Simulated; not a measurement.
input.yaml

```yaml
crystal:
  lattice:
    - [14.0, 0.0, 0.0]
    - [0.0, 14.4, 0.0]
    - [0.0, 0.0, 14.8]
  atoms:
    - { symbol: Sb, position: [0.5, 0.5, 0.5], spin: 1.0 }
  symmetry: { detect: false, time_reversal: true }
hamiltonian:
  xc: pbe
  pseudopotentials:
    kind: paw
    paw:
      Sb: "pseudopotentials/Sb.paw"
basis:
  ecutwfc: 420
  fft_grid_basis: typed
kpoints:
  mp_grid: { grid: [1, 1, 1], shift: [0, 0, 0] }
magnetization:
  spin_polarized: true
scf:
  occupations: { method: fermi_dirac, width: 0.01 }
```

Terminal output

```
Engine: dft, aarch64-unknown-linux-gnu
Pseudopotentials: kind: paw
Pseudopotential: Sb, paw, valence charge 15, recommended cutoff 420 eV (normal) 
Functional definition: PBE
  parameter kappa = 0.804
  parameter beta = 0.06672455060314922
  exchange = pbe_x(kappa = kappa, mu = beta*pi^2/3)
  correlation = pbe_c(beta = beta)
Crystal: 1 atoms, lattice volume = 2983.680 Å³
Basis set: ecut = 420 eV, 58327 PW (Γ)
Bands: 12, of which v1, the nominal top of the filled ones, is band 8 counted from 1 (7 counted from 0)
Symmetry: 1 space group operations
k-points: 1
Non-local potential: Sb, projectors of the file, l = 0: 2, l = 1: 2, l = 2: 2, l = 3: 2
PAW form: soft (Blöchl's): semilocal exchange-correlation on the pseudo side does not see the compensation charge
PAW one-centre angular grid: Sb, 590 points (default); XC on 64 Gauss nodes
Initial density: superposition of atomic densities (neutral atoms: chi_scale 0, normalization atom)
Starting moments: Σ|m| = 1 μB on 1 of 1 site
Initial wavefunctions: pseudopotential atomic-orbital guess
Functional: x = pbe(κ = 0.804, μ = 0.2195149727645171), c = pbe(β = 0.06672455060314922)
iter 1 solved again at ethr=3.72e-6 eV; its pass at ethr=3.10e-3 eV (dr2=5.57e-4 eV) is discarded
SCF iter   1: F=—  HF=-6480.633770 eV  |F-HF|=—  |Δ(HF+E_count)|=         —  Δρ=5.46e-3 (↑5.46e-3 ↓5.44e-3)  dr2=5.94e-4  dr2_m=8.12e-1  M=3.000 μB ∫|m|=3.000 μB  β_m=1.00  ethr=3.72e-6  ⟨swp⟩=5.5  Hψ=245  notcnv=0
spin=Collinear: Resta preconditioning applied to the charge; magnetization (m = ρ↑ − ρ↓) channel mixes plain (no charge-response kernel on spin).
SCF iter   2: F=—  HF=-6481.703215 eV  |F-HF|=—  |Δ(HF+E_count)|=    1.07e0  Δρ=3.45e-4 (↑3.45e-4 ↓3.03e-4)  dr2=6.37e-3  dr2_m=2.50e-3  M=3.000 μB ∫|m|=3.000 μB  β_m=1.00  ethr=3.72e-6  ⟨swp⟩=9.0  Hψ=109  notcnv=0
SCF iter   3: F=—  HF=-6481.745581 eV  |F-HF|=—  |Δ(HF+E_count)|=   4.24e-2  Δρ=2.04e-4 (↑2.04e-4 ↓1.02e-4)  dr2=9.20e-3  dr2_m=1.46e-4  M=3.000 μB ∫|m|=3.000 μB  β_m=1.00  ethr=3.72e-6  ⟨swp⟩=4.0  Hψ=63  notcnv=0  defer=2
SCF iter   4: F=—  HF=-6481.770118 eV  |F-HF|=—  |Δ(HF+E_count)|=   2.45e-2  Δρ=1.27e-4 (↑1.27e-4 ↓7.68e-5)  dr2=3.95e-3  dr2_m=5.05e-5  M=3.000 μB ∫|m|=3.000 μB  β_m=1.00  ethr=3.72e-6  ⟨swp⟩=4.0  Hψ=45  notcnv=0  defer=2
SCF iter   5: F=—  HF=-6481.783281 eV  |F-HF|=—  |Δ(HF+E_count)|=   1.32e-2  Δρ=1.21e-4 (↑1.21e-4 ↓6.37e-5)  dr2=3.40e-3  dr2_m=4.18e-5  M=3.000 μB ∫|m|=3.000 μB  β_m=1.00  ethr=3.72e-6  ⟨swp⟩=2.5  Hψ=41  notcnv=0  defer=2
SCF iter   6: F=—  HF=-6481.789682 eV  |F-HF|=—  |Δ(HF+E_count)|=   6.40e-3  Δρ=4.05e-5 (↑2.19e-5 ↓4.05e-5)  dr2=2.46e-4  dr2_m=6.83e-6  M=3.000 μB ∫|m|=3.000 μB  β_m=1.00  ethr=3.72e-6  ⟨swp⟩=5.5  Hψ=53  notcnv=0  defer=2
SCF iter   7: F=—  HF=-6481.793068 eV  |F-HF|=—  |Δ(HF+E_count)|=   3.39e-3  Δρ=4.16e-5 (↑4.16e-5 ↓2.31e-5)  dr2=3.97e-4  dr2_m=5.30e-6  M=3.000 μB ∫|m|=3.000 μB  β_m=1.00  ethr=1.64e-6  ⟨swp⟩=2.0  Hψ=32  notcnv=0  defer=2
SCF iter   8: F=—  HF=-6481.794768 eV  |F-HF|=—  |Δ(HF+E_count)|=   1.70e-3  Δρ=3.22e-5 (↑3.22e-5 ↓1.99e-5)  dr2=2.60e-4  dr2_m=3.13e-6  M=3.000 μB ∫|m|=3.000 μB  β_m=1.00  ethr=1.64e-6  ⟨swp⟩=1.5  Hψ=23  notcnv=0  defer=2
SCF iter   9: F=—  HF=-6481.795682 eV  |F-HF|=—  |Δ(HF+E_count)|=   9.14e-4  Δρ=7.63e-6 (↑7.34e-6 ↓7.63e-6)  dr2=6.92e-7  dr2_m=1.35e-6  M=3.000 μB ∫|m|=3.000 μB  β_m=1.00  ethr=1.64e-6  ⟨swp⟩=3.0  Hψ=33  notcnv=0  defer=2
SCF iter  10: F=—  HF=-6481.796098 eV  |F-HF|=—  |Δ(HF+E_count)|=   4.16e-4  Δρ=2.62e-6 (↑2.62e-6 ↓1.01e-6)  dr2=1.08e-7  dr2_m=8.75e-8  M=3.000 μB ∫|m|=3.000 μB  β_m=0.30  ethr=4.61e-9  ⟨swp⟩=3.0  Hψ=47  notcnv=0  defer=2
Mixer restart at iter 10: flushing history
spin-set hold released at iteration 10 (site moments contracting): the magnetisation degrees of freedom join the quasi-Newton model from the next iteration; the mixer history was flushed
SCF iter  11: F=—  HF=-6481.796316 eV  |F-HF|=—  |Δ(HF+E_count)|=   2.18e-4  Δρ=3.24e-6 (↑3.24e-6 ↓1.89e-6)  dr2=5.77e-8  dr2_m=1.79e-7  M=3.000 μB ∫|m|=3.000 μB  β_m=0.65  ethr=6.67e-10  ⟨swp⟩=3.0  Hψ=62  notcnv=0
SCF iter  12: F=—  HF=-6481.796529 eV  |F-HF|=—  |Δ(HF+E_count)|=   2.13e-4  Δρ=1.81e-6 (↑1.81e-6 ↓1.65e-6)  dr2=2.25e-9  dr2_m=8.14e-8  M=3.000 μB ∫|m|=3.000 μB  β_m=0.82  ethr=3.84e-10  ⟨swp⟩=3.0  Hψ=62  notcnv=0
SCF iter  13: F=—  HF=-6481.796529 eV  |F-HF|=—  |Δ(HF+E_count)|=   2.64e-8  Δρ=3.94e-7 (↑3.94e-7 ↓3.23e-7)  dr2=8.51e-11  dr2_m=3.51e-9  M=3.000 μB ∫|m|=3.000 μB  β_m=0.91  ethr=1.50e-11  ⟨swp⟩=3.0  Hψ=51  notcnv=0
SCF iter  14: F=-6481.796529 eV  HF=-6481.796529 eV  |F-HF|=1.18e-10  |Δ(HF+E_count)|=   1.28e-9  Δρ=3.27e-8 (↑3.27e-8 ↓2.27e-8)  dr2=1.08e-10  dr2_m=3.49e-12  M=3.000 μB ∫|m|=3.000 μB  ethr=1.00e-12  ⟨swp⟩=2.5  Hψ=51  notcnv=0
SCF 1 converged in 14 iterations: F = -6481.796529 eV  dr2 = 1.08e-10
iteration 14: the least curvature of the free energy that was read at this close is 0.791 (0.978 in the run's own bands): not negative
SCF converged after 14 iterations
Magnetization: 3.0000 μB (9.0000 up, 6.0000 down)
Absolute magnetization: 3.0085 μB (∫|ρ↑−ρ↓|, with the PAW one-centre terms)
Spin contamination: 0.0009 ħ² per cell (⟨S²⟩ above its minimum at these occupations)
Per-site moments (μB) at R_I (Å): [(2.9999665121745624, 5.775)]
Free energy (F): -6481.796529 eV
Harris-Foulkes:  -6481.796529 eV  (|F-HF|=1.18e-10)
Internal energy: -6481.796529 eV  (E = F + TS)
E sigma→0 (E₀):  -6481.796529 eV
Fermi energy:    -4.350150 eV
--- Per-component energies (eV) ---
  E_band       = -371.322822
  E_kinetic    = 205.441315
  E_local      = -3685.289272  (includes V_loc(G=0)·N_el)
  E_nonlocal   = 361.005951
  E_hartree    = 1666.645273
  E_xc         = -136.515085
  E_vxc        = -93.471029  (∫ρ·V_xc dr)
  E_paw        = -4574.064904  (= ΣΔE_a)
  E_vpaw       = -492.299576  (= ΣTr[D̂ρ^β])
  E_aug_tail   = -0.000002  (compensation charges beyond the density's cutoff)
  E_ewald      = -319.019804
  E_smearing   = -0.000000  (= −TS)
  E_closure    = -0.000000  (closes the sum)
  Σ components = -6481.796529   (vs F -6481.796529, Δ=0.00e0)
--- Band table (eV) ---
  k-point 0 ↑: bands = ["-33.2012", "-33.2012", "-33.2012", "-33.2012", "-33.2012", "-13.2770", "-5.3187", "-5.3187", "-5.3187", "-0.5355", "0.4063", "0.4306"]
  k-point 0 ↓: bands = ["-32.9273", "-32.9273", "-32.9273", "-32.9273", "-32.9273", "-11.4471", "-3.3817", "-3.3816", "-3.3816", "0.0517", "0.7245", "0.8018"]
```

Launched by

```sh
dft run input.yaml --threads 4 --pin off --max-ram 8192MiB --backend cpu --events-out ev --progress --plain --runs-dir out
```

On 4 threads of Arm Neoverse V2 (shared host) this took about 9.9 s of wall time and 37 s of CPU time, with 1.5 GiB at the peak.
